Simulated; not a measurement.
Notes on RhO2

```yaml
crystal:
  lattice:
    - [4.57297, 0.00000, 0.00000]
    - [0.00000, 4.57297, 0.00000]
    - [0.00000, 0.00000, 3.00605]
  atoms:
    - { symbol: Rh, position: [0.00000, 0.00000, 0.00000] }
    - { symbol: Rh, position: [0.50000, 0.50000, 0.50000] }
    - { symbol: O, position: [0.30400, 0.30400, 0.00000] }
    - { symbol: O, position: [0.69600, 0.69600, 0.00000] }
    - { symbol: O, position: [0.80400, 0.19600, 0.50000] }
    - { symbol: O, position: [0.19600, 0.80400, 0.50000] }
```

Single point with PBE, with U = 2.86 eV and J = 0.4 eV on Rh d (all-electron-ortho-atomic projectors), spin-orbit coupling. Cutoff 420 eV, PAW datasets, 4×4×6 Γ-centred k mesh, fermi-dirac filling (width 0.0322 eV).

The state carries no moments; the state need not be the lowest.

What does the stress say?

The pressure is 6.4 GPa (compression positive), so with the atoms held at these fractions the cell would first expand. The principal stresses 2.0, 2.0, 15.2 GPa differ, so its shape would change too.

What happens at the Fermi level?

It is a metal, with about 3.9 states/eV a cell as the mean within 0.25 eV of the Fermi level, mostly O p (57 %) and Rh d (41 %).

Which atom feels the largest force, and which way?

The largest is on O3 (and as large on other atoms): 0.11 eV/Å, components (-0.08, -0.08, 0.00). It makes 0° with the line to a nearest neighbour, Rh1 at 1.97 Å, pointing towards it.

Which element gives electrons and which takes them?

Bader charges in e: Rh +1.60, O -0.80. In the mean Rh gives up most and O takes most.

Origin: a known structure type with other elements, at an estimated volume, so it need not be a known compound. Caveats: started without moments under time reversal, so no moment could form; the k mesh is coarse if the cell is a metal.

Cost: the run behind this (6 atoms in its input) needed 78 s of wall time on 2 threads (processor not recorded). The program was a development build.
